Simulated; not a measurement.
The calculation used an electronic-structure code, DFT PBE, scalar-relativistic, plane waves, PAW. Settings: cutoff 420 eV, Γ-centred meshes spaced at most about 0.3 Å⁻¹, and about 0.25 Å⁻¹ or finer for metals (2π included), Gaussian smearing. Spin is collinear.

Temperature and zero-point effects are left out.

Two forms of Yb2SF4 were relaxed alike.

1. (parallel moments up to 0.5 μB)

```yaml
crystal:
  lattice:
    - [3.51011, 0.00000, 0.00000]
    - [0.00000, 3.51011, 0.00000]
    - [0.00000, 0.00000, 8.32131]
  atoms:
    - { symbol: Yb, position: [0.50000, 0.00000, 0.69179] }
    - { symbol: Yb, position: [0.00000, 0.50000, 0.30821] }
    - { symbol: S, position: [0.50000, 0.50000, 0.00000] }
    - { symbol: F, position: [0.50000, 0.00000, 0.27228] }
    - { symbol: F, position: [0.00000, 0.50000, 0.72772] }
    - { symbol: F, position: [0.50000, 0.50000, 0.50000] }
    - { symbol: F, position: [0.00000, 0.00000, 0.50000] }
```

2. (parallel moments up to 0.4 μB)

```yaml
crystal:
  lattice:
    - [5.26875, 0.00000, 0.00000]
    - [0.00000, 5.26875, 0.00000]
    - [0.00000, 0.00000, 4.39938]
  atoms:
    - { symbol: Yb, position: [0.50000, 0.00000, 0.59610] }
    - { symbol: Yb, position: [0.00000, 0.50000, 0.59610] }
    - { symbol: S, position: [0.00000, 0.00000, 0.77984] }
    - { symbol: F, position: [0.00000, 0.00000, 0.27254] }
    - { symbol: F, position: [0.50000, 0.00000, 0.10180] }
    - { symbol: F, position: [0.00000, 0.50000, 0.10180] }
    - { symbol: F, position: [0.50000, 0.50000, 0.59021] }
```

Question: Which form is favoured at zero pressure, and by what margin per atom?

Answer: Cell 1 is lower, by 172 meV/atom. Cell 1 has space group P-4m2 (No. 115), 14.6 Å³/atom and no gap on its mesh; cell 2 has space group P4mm (No. 99), 17.4 Å³/atom and no gap. Counting F or S atoms around Yb (for each partner element, those within 1.25 times its shortest distance or 1.15 times the sum of covalent radii, where it is the nearest in units of that sum or under 1.3; a plus sign parts groups by distance over the sum of covalent radii), cell 1 has Yb 10 and cell 2 has Yb 4+2. The denser one is the lower, and pressure would at first widen the difference. Both come from invented guesses.

In such compounds of Yb a zero gap at this level may well be an artefact, since no Hubbard U is applied. The magnetic state reached may not be the lowest. Cells relaxed within their symmetry can be saddle points. Some types were kept out of the candidates beforehand, so the set may lack a known form.
